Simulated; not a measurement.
# HfN: what a change of element does

Method: PBEsol, scalar-relativistic; spin polarisation where moments were expected; PAW, 420 eV, Gaussian smearing of 0.05 eV.

HfN was relaxed to zero pressure in the CsCl-type structure, built from a prototype.

The structure is cubic, space group Pm-3m (No. 221). The conventional cell has a = 2.791 Å, b = 2.791 Å, c = 2.791 Å, α = 90.00°, β = 90.00°, γ = 90.00°. Around Hf (site symmetry m-3m) lie 8 N at 2.42 Å. N (site symmetry m-3m) has 8 Hf at 2.42 Å as nearest neighbours. Neighbours are those within 15 % of a site's shortest distance, so a longer bond may be listed from one end only.

Results for HfN: a (Å) 2.791, V (Å³/atom) 10.87, shortest unlike bond (Å) 2.42, gap (eV) metal, B0 (GPa) 258, E_f (eV/atom) -0.90.

All Hf is replaced by Zr and the cell relaxed again in the same space group. What comes out?

ZrN: a (Å) 2.808, V (Å³/atom) 11.07, shortest unlike bond (Å) 2.43, gap (eV) metal, B0 (GPa) 246, E_f (eV/atom) -1.05.

The volume changes by +1.8 %, or +0.6 % in mean length, and the shortest unlike bond by 0.01 Å. The bulk modulus goes from 258.0 to 246.2 GPa. The formation energy moves by -0.15 eV/atom, so ZrN is the more strongly bound against its own elements. Hf has 32 electrons more than Zr, yet its cell differs by only −1.8 % in volume: the lanthanide contraction and relativistic effects offset the extra shell.

Whether HfN and ZrN form in this structure isn't claimed. Spin–orbit coupling is left out, which matters for the heaviest elements here. The PAW datasets are PBE ones. E_f is the formation energy from the elements run alike, at 0 K, without zero-point energy or any correction for the binding of gas molecules; it is good to about 0.01 eV/atom as a calculation.

All runs used the PAW datasets of the set soft_2.

Exchanging Hf for Zr leaves the metal-nitrogen framework almost unchanged in size, as expected for two group 4 metals whose radii nearly coincide because the filled 4f shell of Hf screens the nuclear charge poorly. Both compounds are metallic for the same reason: in the formal limit of N³⁻, the metal keeps one d electron, which partly fills metal d states hybridised with N 2p.

Stiffness and formation energy rank the pair in opposite order. HfN has the higher bulk modulus, 258 against 246 GPa, probably because the more extended 5d orbitals overlap more strongly with N 2p, yet ZrN has the more negative formation energy. There is no contradiction, since the formation energy also contains the cost of breaking up the parent metal, and Hf is slightly more cohesive than Zr. The energy ordering therefore doesn't show that Zr-N bonds are the stronger ones. Nor should it be carried over to the familiar rocksalt nitrides, where the metal has six nitrogen neighbours and the p-d overlap is different.

Cost: 10 of the runs behind this (PBEsol single point; inputs of 2 atoms) took 0.95 to 4 s of wall time each (median 1.2 s), on 4 threads (processor not recorded). The program was a development build.
